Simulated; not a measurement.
Several occupations of a diamond lattice at one composition, 8 Ge, 8 Si, 8 Sn. Sites, in fractions of the cell -5.924 -5.924 0.000; 0.000 5.924 5.924; -5.924 5.924 -5.924 Å:

| cell | sites |
| --- | --- |
| all | Ge (0.17 0.33 0.58), Si (0.83 0.17 0.92) |
| 1 | Ge (0.00 0.00 0.00), Ge (0.17 0.83 0.33), Ge (0.33 0.17 0.67), Ge (0.33 0.17 0.92), Ge (0.50 0.50 0.00), Ge (0.67 0.33 0.58), Ge (0.67 0.83 0.58), Si (0.00 0.00 0.25), Si (0.00 0.50 0.00), Si (0.17 0.33 0.33), Si (0.33 0.67 0.92), Si (0.50 0.50 0.25), Si (0.83 0.17 0.67), Si (0.83 0.67 0.67), Sn (0.00 0.50 0.25), Sn (0.17 0.83 0.58), Sn (0.33 0.67 0.67), Sn (0.50 0.00 0.00), Sn (0.50 0.00 0.25), Sn (0.67 0.33 0.33), Sn (0.67 0.83 0.33), Sn (0.83 0.67 0.92) |
| 2 | Ge (0.00 0.50 0.25), Ge (0.33 0.67 0.92), Ge (0.50 0.50 0.00), Ge (0.67 0.33 0.33), Ge (0.67 0.83 0.33), Ge (0.83 0.17 0.67), Ge (0.83 0.67 0.92), Si (0.17 0.83 0.33), Si (0.17 0.83 0.58), Si (0.33 0.17 0.92), Si (0.50 0.00 0.25), Si (0.50 0.50 0.25), Si (0.67 0.33 0.58), Si (0.67 0.83 0.58), Sn (0.00 0.00 0.00), Sn (0.00 0.00 0.25), Sn (0.00 0.50 0.00), Sn (0.17 0.33 0.33), Sn (0.33 0.17 0.67), Sn (0.33 0.67 0.67), Sn (0.50 0.00 0.00), Sn (0.83 0.67 0.67) |
| 3 | Ge (0.00 0.00 0.25), Ge (0.00 0.50 0.00), Ge (0.00 0.50 0.25), Ge (0.17 0.83 0.33), Ge (0.17 0.83 0.58), Ge (0.33 0.67 0.67), Ge (0.33 0.67 0.92), Si (0.00 0.00 0.00), Si (0.33 0.17 0.67), Si (0.33 0.17 0.92), Si (0.50 0.00 0.00), Si (0.67 0.83 0.58), Si (0.83 0.17 0.67), Si (0.83 0.67 0.67), Sn (0.17 0.33 0.33), Sn (0.50 0.00 0.25), Sn (0.50 0.50 0.00), Sn (0.50 0.50 0.25), Sn (0.67 0.33 0.33), Sn (0.67 0.33 0.58), Sn (0.67 0.83 0.33), Sn (0.83 0.67 0.92) |

Each was relaxed without symmetry on coarser meshes and computed once more. Theory: DFT PBE, scalar-relativistic, plane waves, PAW.

Plane waves to 420 eV, a k mesh through Γ of 5×5×4 on the computed 24-atom cell and Gaussian smearing (0.10 eV); no spin polarisation.

Warren–Cowley parameters of the first shell of the sublattice with most elements (negative: unlike neighbours preferred):
```json
{"cell": "1", "Ge-Si": "-0.03", "Ge-Sn": "-0.03", "Si-Sn": "-0.03"}
{"cell": "2", "Ge-Si": "-0.12", "Ge-Sn": "-0.12", "Si-Sn": "-0.50"}
{"cell": "3", "Ge-Si": "0.25", "Ge-Sn": "0.25", "Si-Sn": "0.25"}
```

Task: Which occupation is lowest in energy, and by how much?

Result: Cell 1.
| cell | E − E(lowest) (meV/atom) | V (Å³/atom) |
| --- | --- | --- |
| 1 | 0.0 | 26.42 |
| 2 | 9.4 | 26.49 |
| 3 | 24.2 | 26.46 |

The final mesh leaves forces up to 0.13 eV/Å and stresses up to 0.2 GPa: the relaxation ran on a coarser mesh, so the cell's shape, its bonds and its energy belong partly to that mesh.

Cost: 6 runs of about 85 core-minutes in all (earlier runs that led there not counted), on Arm Neoverse V2 (shared hosts).